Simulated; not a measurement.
**Calculated ¹¹⁹Sn Mössbauer parameters for SnCl2**

Cell: a COD entry whose atoms were relaxed with PBE, the cell held.

```
Sn Cl
1.0
     7.79300    0.00000    0.00000
     0.00000    4.43000    0.00000
     0.00000    0.00000    9.20700
Sn Cl
4 8
Cartesian
  1.7996 1.1075 8.5397
  5.9934 3.3225 0.6673
  5.6961 1.1075 5.2708
  2.0969 3.3225 3.9362
  0.1338 1.1075 1.4127
  7.6592 3.3225 7.7943
  4.0303 1.1075 3.1908
  3.7627 3.3225 6.0162
  5.0145 1.1075 8.4806
  2.7785 3.3225 0.7264
  1.1180 1.1075 5.3299
  6.6750 3.3225 3.8771
```

Atoms are numbered from 1 in the order listed; like atoms form one site, named after its first atom.

The numbers come from a DFT calculation (r2SCAN, plane waves and PAW, scalar-relativistic, 500 eV cutoff, Γ-centred 4×6×3 k-points, Fermi–Dirac smearing 0.01 eV).

Isomer shifts (against SnO₂) follow from the electron density at the nucleus, δ = α(ρ − ρ₀), with α = 0.093 mm s⁻¹ a₀³ and ρ₀ = 183072.84 a₀⁻³ from a line fitted to 8 measured compounds at this level of theory (rms miss 0.14 mm/s). ΔE_Q = ½eQV_zz(1 + η²/3)^½ with Q = -0.132 b for the 23.9 keV state.

Question: Where do the absorption lines lie?

Answer: Sn (4 atoms a cell): δ = 4.19, |ΔE_Q| = 0.65 mm/s, a doublet at 3.87 and 4.52 mm/s.

Without spin–orbit coupling (the program notes it for Sn) the gradients can shift by some per cent, and by up to a factor of two, as the program warns. With these PAW files V_zz is typically within 2 to 3 % of all-electron values, but misses above 10 % occur on Sn. Shifts outside the range of the fitted compounds (-0.5 to 3.2 mm/s for Sn) are extrapolations.

The run behind this (12 atoms in its input) took 87 s of wall time on one thread of Arm Neoverse V2, with a peak memory of 1.4 GiB. The command was `dft run input.yaml --threads 1 --pin off --max-ram 3072MiB --backend cpu --events-out ev --progress --plain --runs-dir out`. The host was shared, and the program was a development build.
